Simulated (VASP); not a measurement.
**Pd (an interface model): single point with LDA**

Pd (an interface model):

```
CELL_PARAMETERS angstrom
2.71512 0.00000 0.00000
-1.35756 2.35136 0.00000
0.00000 0.00000 26.64171
ATOMIC_POSITIONS crystal
Pd 0.00000 0.00000 0.00000
Pd 0.33333 0.66667 0.08363
Pd 0.66667 0.33333 0.16677
Pd 0.00000 0.00000 0.25000
Pd 0.33333 0.66667 0.33323
Pd 0.66667 0.33333 0.41637
Pd 0.00000 0.00000 0.50000
Pd 0.66667 0.33333 0.58363
Pd 0.33333 0.66667 0.66677
Pd 0.00000 0.00000 0.75000
Pd 0.66667 0.33333 0.83323
Pd 0.33333 0.66667 0.91637
```

The cell was built by a generator and needn't be a form met in nature.

```yaml
Program: VASP 6.6.1
Task: single point
Functional: LDA
Potentials_or_basis: VASP PAW LDA potentials, release 64 (Pd)
Cutoff: 520 eV
k_mesh: 20 × 20 × 3
Occupations: methfessel-paxton, width 0.1 eV
Spin: no spin polarisation
```

* Pressure: -0.2 GPa
* Largest force: 0.008 eV/Å
* Band gap on the k mesh: none (metal or under the smearing width)

Forces on the atoms (eV/Å):
```
Pd   0.000  0.000  0.000
Pd   0.000  0.000 -0.002
Pd   0.000  0.000  0.008
Pd   0.000  0.000  0.000
Pd   0.000  0.000 -0.008
Pd   0.000  0.000  0.002
Pd   0.000  0.000  0.000
Pd   0.000  0.000 -0.002
Pd   0.000  0.000  0.008
Pd   0.000  0.000  0.000
Pd   0.000  0.000 -0.008
Pd   0.000  0.000  0.002
```

Stress tensor (GPa, compression positive):
```
-0.25  0.00  0.00
 0.00 -0.25  0.00
 0.00  0.00  0.01
```

Levels at points of the mesh, in eV from the Fermi level:
```
           k point  band 55  band 56  band 57  band 58  band 59  band 60  band 61  band 62
(0.00, 0.00, 0.00)    -1.27    -1.15    -1.15    -0.99    -0.99    -0.68    -0.68    -0.56
(0.50, 0.00, 0.00)     0.15     0.18     0.20     0.25     0.26     0.30     1.16     1.65
```

Run time: 6.2 min on 4 MPI ranks on Intel(R) Xeon(R) Platinum 8488C (Sapphire Rapids) (shared host), peak memory 0.71 GiB a rank.
